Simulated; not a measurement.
# Structure search: one In₃Sb₂As candidate

Level of theory: DFT PBE, scalar-relativistic, plane waves, PAW. Cutoff 420 eV, Gaussian smearing, Γ-centred meshes. Cell and atoms relax first on a coarse mesh, the cell is then made exact in the group found at 0.06 to 0.08 Å, and last on a converged mesh; the steps can't lower the symmetry of their start. No spin polarisation.

A trial structure of In₃Sb₂As was built thus: species swapped into a database cell of Nd2Ga3Cu (P3m1, No. 156), with Sb on the Nd sites, In on the Ga sites and As on the Cu sites. Its size is a rough estimate.

```xyz
6
Lattice="4.7773 0.0000 0.0000 -2.3887 4.1373 0.0000 0.0000 0.0000 8.3581" Properties=species:S:1:pos:R:3 pbc="T T T"
In    2.3887    1.3791    4.0359
In    2.3887    1.3791    0.3210
In    0.0000    0.0000    8.0320
Sb    0.0000    2.7582    6.1186
Sb    0.0000    2.7582    2.1992
As    0.0000    0.0000    4.3674
```

The zero of energy is the elements' standard structures at the same level; no fitted shifts are applied.

Question: Which structure results?

Answer: The symmetry stays P3m1 (No. 156). The volume per atom grows by 4.9 %, from 27.5 to 28.9 Å³. The shortest distance goes from 2.78 Å (In–As) to 2.86 Å (Sb–As). The ratio c/a of the conventional cell changes by a factor of 1.55. Conventional cell: a = 4.194 Å, c = 11.376 Å. In on its first site has 3 As at 3.06 Å, 3 Sb at 3.06 Å and 1 In at 3.64 Å; around In on its second site lie 3 Sb at 3.00 Å, 3 In at 3.21 Å and 1 In at 3.64 Å; In on its third site has 3 In at 3.21 Å and 3 Sb at 3.30 Å; Sb on its first site is surrounded by 3 As at 2.86 Å and 3 In at 3.30 Å; As has 3 Sb at 2.86 Å, 3 In at 3.06 Å and 1 In at 3.76 Å; 1 more site not described.

```cif
data_structure
_symmetry_space_group_name_H-M 'P 1'
_symmetry_Int_Tables_number 1
_cell_length_a 4.1940
_cell_length_b 4.1940
_cell_length_c 11.3763
_cell_angle_alpha 90.000
_cell_angle_beta 90.000
_cell_angle_gamma 120.000
_cell_volume 173.30
loop_
_atom_site_label
_atom_site_type_symbol
_atom_site_fract_x
_atom_site_fract_y
_atom_site_fract_z
_atom_site_occupancy
In1 In 0.66667 0.33333 0.42125 1
In2 In 0.66667 0.33333 0.10134 1
In3 In 0.00000 0.00000 0.91618 1
Sb1 Sb 0.33333 0.66667 0.71899 1
Sb2 Sb 0.33333 0.66667 0.25687 1
As1 As 0.00000 0.00000 0.58537 1
```

Question: How does it come out in energy, and is it a metal?

Answer:

- Energy over the elements: +0.05 eV/atom
- Gap on the 12×12×4 mesh of the 6-atom cell: 0 eV (a metal)

It can't be a ground state, since the elements alone are lower.

The last run used Gaussian smearing of 0.10 eV. Spin–orbit coupling, which can matter for Sb, is left out. The reference form of As is held partly by dispersion forces, which this level lacks. A structure relaxed within its symmetry needn't be a true minimum. Another cell of the same search, in P1, lies 73 meV/atom lower, so this cell isn't the stable form at this level.

Run times: 3 of the runs behind this (PBE cell relaxation; inputs of 6 atoms) needed 2 to 14 min of wall time each, on 1 to 4 threads of Arm Neoverse V1. Launch command of the longest: `dft run input.yaml --threads 1 --pin off --max-ram 2560MiB --backend cpu --events-out ev --progress --plain --runs-dir out`. The hosts were shared, and the program was a development build.
